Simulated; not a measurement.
A calculation with the unnamed code. Plane-wave DFT: natural occupations of the f shells on orthogonalised atomic orbitals at the end of the run, rising, by spin; atoms or cell relaxed as the task says.

```
cell
1.0
     4.0371   -6.9924    0.0000
    -4.0371   -6.9924    0.0000
     0.0000   -4.6616   -6.6907
Na Ho Gd S
4 1 3 8
Direct
  0.0000 0.0000 0.5000
  0.5000 0.0000 0.5000
  0.0000 0.5000 0.5000
  0.5000 0.5000 0.5000
  0.5050 0.5100 0.0039
  0.0000 0.5000 0.0000
  0.5000 0.0000 0.0000
  0.0000 0.0000 0.0000
  0.7570 0.7570 0.2289
  0.2474 0.7527 0.2341
  0.7428 0.2698 0.2193
  0.2509 0.2479 0.2460
  0.2430 0.2430 0.7711
  0.7508 0.2409 0.7721
  0.2296 0.7503 0.7736
  0.7521 0.7329 0.7661
```

Starting moments (μB): Ho 4, Gd number 1 7.68, Gd number 2 7.68, Gd number 3 7.68; others 0.

cell charge: 0 e
spin: collinear
scf start: searched state
lower state search: off
functional: PBE
wave cutoff: 420 eV
k mesh: 2, 2, 2
k shift: 0, 0, 0 mesh steps
gaussian smearing: 0.02 eV
task: relax atoms

```tsv
hubbard element	hubbard shell	hubbard u eff (eV)
Gd	f	6
Ho	f	6
```

Results:

```json
{"shell atom": "5", "shell element": "Ho", "shell spin": "up", "shell occupation 1 (e)": "0", "shell occupation 2 (e)": "0.01", "shell occupation 3 (e)": "0.01", "shell occupation 4 (e)": "0.02", "shell occupation 5 (e)": "1", "shell occupation 6 (e)": "1", "shell occupation 7 (e)": "1"}
{"shell atom": "5", "shell element": "Ho", "shell spin": "down", "shell occupation 1 (e)": "1", "shell occupation 2 (e)": "1", "shell occupation 3 (e)": "1", "shell occupation 4 (e)": "1", "shell occupation 5 (e)": "1", "shell occupation 6 (e)": "1", "shell occupation 7 (e)": "1"}
{"shell atom": "6", "shell element": "Gd", "shell spin": "up", "shell occupation 1 (e)": "1", "shell occupation 2 (e)": "1", "shell occupation 3 (e)": "1", "shell occupation 4 (e)": "1", "shell occupation 5 (e)": "1", "shell occupation 6 (e)": "1", "shell occupation 7 (e)": "1"}
{"shell atom": "6", "shell element": "Gd", "shell spin": "down", "shell occupation 1 (e)": "0", "shell occupation 2 (e)": "0", "shell occupation 3 (e)": "0", "shell occupation 4 (e)": "0", "shell occupation 5 (e)": "0.01", "shell occupation 6 (e)": "0.01", "shell occupation 7 (e)": "0.01"}
{"shell atom": "7", "shell element": "Gd", "shell spin": "up", "shell occupation 1 (e)": "1", "shell occupation 2 (e)": "1", "shell occupation 3 (e)": "1", "shell occupation 4 (e)": "1", "shell occupation 5 (e)": "1", "shell occupation 6 (e)": "1", "shell occupation 7 (e)": "1"}
{"shell atom": "7", "shell element": "Gd", "shell spin": "down", "shell occupation 1 (e)": "0", "shell occupation 2 (e)": "0", "shell occupation 3 (e)": "0", "shell occupation 4 (e)": "0", "shell occupation 5 (e)": "0.01", "shell occupation 6 (e)": "0.01", "shell occupation 7 (e)": "0.01"}
{"shell atom": "8", "shell element": "Gd", "shell spin": "up", "shell occupation 1 (e)": "1", "shell occupation 2 (e)": "1", "shell occupation 3 (e)": "1", "shell occupation 4 (e)": "1", "shell occupation 5 (e)": "1", "shell occupation 6 (e)": "1", "shell occupation 7 (e)": "1"}
{"shell atom": "8", "shell element": "Gd", "shell spin": "down", "shell occupation 1 (e)": "0", "shell occupation 2 (e)": "0", "shell occupation 3 (e)": "0", "shell occupation 4 (e)": "0", "shell occupation 5 (e)": "0.01", "shell occupation 6 (e)": "0.01", "shell occupation 7 (e)": "0.01"}
```

Caveats: the moment set at the start was not kept; open f or d shells may hold a state above the lowest; the supercell is small; a known weakness of the program can leave open 4f or 5f shells on a higher state.

Timing: 5 timed runs behind this (inputs of 4 to 16 atoms) needed 5.8 s to 2.3 min of wall time each (median 10 s), on 8 threads of Arm Neoverse V2. Of these: PBE+U single point (16 atoms), 5.8 s; PBE+U cell relaxation (2 runs, 4 atoms), 10 to 16 s each; PBE+U relaxation (16 atoms), 2.3 min. Launch command: `dft run input.yaml --threads 8 --pin off --max-ram 14336MiB --backend cpu --events-out ev --progress --plain --runs-dir out`. This isn't a like-for-like benchmark. The hosts were shared, and the program was a development build.
